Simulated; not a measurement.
The calculation used DFT PBE, scalar-relativistic, plane waves, PAW. The screen uses 420 eV, coarse Γ-centred meshes (up to 0.6 Å⁻¹ on the start cell), Gaussian smearing of 0.2 eV, tolerances of 0.08 eV/Å and 0.8 GPa and 16 steps at most, with the symmetry of each start kept. No spin polarisation. Energies are free energies per atom, good to about 0.1 eV/atom between metallic cells, end volumes are rough, and groups of ends are read at 0.1 Å.

Two unrelaxed guesses for BeTe4:

A.

Space group P3m1 (No. 156). a = 5.374 Å, b = 5.374 Å, c = 5.579 Å, α = 90.00°, β = 90.00°, γ = 120.00°
```csv
atom,site,symmetry,x,y,z
Be,1a,3m.,0.0000,0.0000,0.1179
Te,3d,.m.,0.8659,0.1341,0.6785
Te,1c,3m.,0.6667,0.3333,0.8447
```

B.

Space group R-3m:H (No. 166). a = 3.430 Å, b = 3.430 Å, c = 39.606 Å, α = 90.00°, β = 90.00°, γ = 120.00°
```csv
atom,site,symmetry,x,y,z
Be,3a,-3m,0.0000,0.0000,0.0000
Te,6c,3m,0.3333,0.6667,0.0612
Te,6c,3m,0.6667,0.3333,0.1318
```

Question: Compare their energies before and after the relaxation.

Answer: As given, B is lower by 7.19 eV/atom. Relaxed, B is lower by 0.36 eV/atom, so the order holds. A goes from P3m1 at 27.9 Å³/atom to P3m1 at 40.4 Å³/atom and gains 7.19 eV/atom. B goes from R-3m at 26.9 Å³/atom to R-3m at 26.1 Å³/atom and gains 0.36 eV/atom. The closest pair in A goes from Te–Te at 2.07 Å to Be–Te at 2.49 Å. The closest pair in B goes from Be–Te at 3.13 Å to Be–Te at 2.62 Å. At the end: counting Te atoms around Be (those within 1.25 times the shortest such distance or 1.15 times the sum of covalent radii), A has Be 3 and B has Be 6. A holds Te–Te nets (shortest 3.02 Å); in B the shortest Te–Te distance is 3.20 Å, near bonding range too. The lowest end among all the guesses of this search lies 0.24 eV/atom under the better of the two.

Weakly bound directions are ill-defined at this level, which has no dispersion term (P3m1, R-3m), and this can change margins and order among such cells. These runs have no spin–orbit coupling, which can matter for Te.

Timing: of two of the runs behind this (PBE cell relaxation; inputs of 5 atoms), the shorter needed 52 s of wall time and the longer 1.8 min, on one thread of Intel Xeon at 2.7 GHz. Launch command: `dft run input.yaml --threads 1 --pin off --max-ram 2560MiB --backend cpu --events-out ev --progress --plain --runs-dir out`. The hosts were shared, and the program was a development build.
